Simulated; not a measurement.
LuSb in the zincblende structure, relaxed with r2SCAN. It is cubic, F-43m (No. 216); a = 6.804 Å in the conventional setting, 39.37 Å³ an atom. Around Lu lie 4 Sb at 2.95 Å; around Sb lie 4 Lu at 2.95 Å.

The axes x, y and z are those of this cell:
```
CELL_PARAMETERS angstrom
0.00000 3.40204 3.40204
3.40204 0.00000 3.40204
3.40204 3.40204 0.00000
ATOMIC_POSITIONS crystal
Lu 0.00000 0.00000 0.00000
Sb 0.25000 0.25000 0.25000
```

Unstrained: The PBE gap is direct at X: 1.550 eV. The r2SCAN gap is direct at X: 1.852 eV. With HSE06 the gap is 2.214 eV and direct, at X. Meshes: PBE 6×6×6, r2SCAN 6×6×6, HSE06 4×4×4. Strains are changes of length per length. After each strain the atoms were relaxed again with r2SCAN within the symmetry that the strain leaves, so tilts or polar shifts that break it weren't tested; points keep the names that they have in the unstrained zone. Note: simulated data, non-magnetic, for a generated structure that need not be the stable one.

(1) Apply epitaxial -4.03 % in the xy plane, free normal strain +5.97 %. How far does the gap move, against the unstrained cell?

(2) Apply epitaxial -0.76 % in the plane normal to [111], free normal strain +0.94 %. How far does the gap move, against the unstrained cell?

(3) One strain changed the r2SCAN stress by xx -1.58, yy -1.58, zz -1.58, xy -0.33, xz -0.33, yz -0.33 GPa (compression positive) and the gap by -0.034 eV (PBE), -0.041 eV (r2SCAN), -0.044 eV (HSE06). Which kind of strain was it, and roughly how large?

## Answers

(1) PBE: the gap goes from 1.550 to 1.141 eV (-0.409 eV). r2SCAN: the gap goes from 1.852 to 1.438 eV (-0.414 eV). HSE06: the gap goes from 2.214 to 1.780 eV (-0.434 eV). The r2SCAN energy rises by 10.5 meV an atom.

(2) PBE: the gap goes from 1.550 to 1.505 eV (-0.045 eV). r2SCAN: the gap goes from 1.852 to 1.805 eV (-0.047 eV). HSE06: the gap goes from 2.214 to 2.164 eV (-0.050 eV). The r2SCAN energy rises by 0.6 meV an atom.

(3) Uniaxial +3.9 % along [111], other directions held. The pattern of the stress gives the kind; the size needs the stiffness, so it is an estimate.

Spin-orbit coupling is left out, which matters wherever the heavy atoms make up the band edges.

The meshes of the hybrids are coarse, so their gaps aren't converged to the digits shown.

Wall-clock times with 2 atoms in the input: PBE single point (4 runs), 2.7 to 3.2 s each; r2SCAN single point (4 runs), 5.5 to 8.6 s each; HSE06 single point (4 runs), 32 to 77 s each. They ran on 2 to 4 threads (processor not recorded). Each time covers all that its run computed. The program was a development build.
